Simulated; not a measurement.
Computed with an electronic-structure code, DFT PBE, scalar-relativistic, plane waves, PAW. All cells share a 420 eV cutoff and Γ-centred k meshes spaced at most about 0.3 Å⁻¹ (about 0.25 or finer for metals, 2π included). Spin is collinear in cells that carry moments; the others ran without spin or lost their moments.

Each guess is relaxed in cell and atoms at zero pressure, on a coarse mesh first where it starts far from rest and then on a converged one. The steps can't lower the symmetry of the start, but it can rise. Energies are static (0 K, no zero-point motion).

Two unrelaxed guesses for NbPdSe₃:

A.

```xyz
5
Lattice="4.6942 0.0000 0.0000 0.0000 4.6942 0.0000 0.0000 0.0000 4.6942" Properties=species:S:1:pos:R:3 pbc="T T T"
Nb    0.0000    0.0000    0.0000
Pd    2.3471    2.3471    2.3471
Se    0.0000    2.3471    2.3471
Se    2.3471    0.0000    2.3471
Se    2.3471    2.3471    0.0000
```

B.

```xyz
5
Lattice="7.3399 0.0000 0.0000 -3.6699 6.3565 0.0000 0.0000 0.0000 4.7897" Properties=species:S:1:pos:R:3 pbc="T T T"
Nb    0.0000    0.0000    0.0000
Pd    0.0000    0.0000    2.3948
Se    3.6699    0.0000    2.3948
Se   -1.8350    3.1783    2.3948
Se    1.8350    3.1783    2.3948
```

Question: Where do they end, and which end is lower?

Answer: A ends lower, by 0.30 eV/atom. A: Pm-3m at 20.7 Å³/atom → Pm-3m (cubic perovskite type) at 22.5 Å³/atom; B: P6/mmm at 44.7 Å³/atom → P6/mmm at 27.5 Å³/atom. Counting Se atoms around Nb and Pd (those within 1.25 times the shortest such distance or 1.15 times the sum of covalent radii, 1.27 where that leaves under three; the shortest distance is added where it exceeds 1.18 times the sum of covalent radii), the end of A has Nb 12 from 3.4 Å, Pd 6 and the end of B has Nb 12 from 3.8 Å, Pd 6. End of A. Conventional cell: a = 4.829 Å. Nb has 12 Se at 3.41 Å; Pd is surrounded by 6 Se at 2.41 Å; Se is surrounded by 2 Pd at 2.41 Å, 4 Nb at 3.41 Å and 8 Se at 3.41 Å. End of B. Conventional cell: a = 5.601 Å, c = 5.057 Å. Nb is surrounded by 2 Pd at 2.53 Å; around Pd lie 2 Nb at 2.53 Å and 6 Se at 2.80 Å; Se is surrounded by 2 Pd at 2.80 Å and 4 Se at 2.80 Å.

Ends held by symmetry can be saddle points. Neither end is the lowest form computed: that has space group P4mm (No. 99) and lies 1.04 eV/atom below the better end. Even the lowest of the cells shown lies +0.66 eV/atom against the elements. In Pm-3m an odd number of electrons in the primitive cell allows no gap without spin; a larger cell or a magnetic state could open one. A magnetic state wasn't ruled out in cells without spin, among them Pm-3m. Another magnetic order may lie lower. Some structure types and database cells were kept out of the candidates from the start, so a known form may be missing.
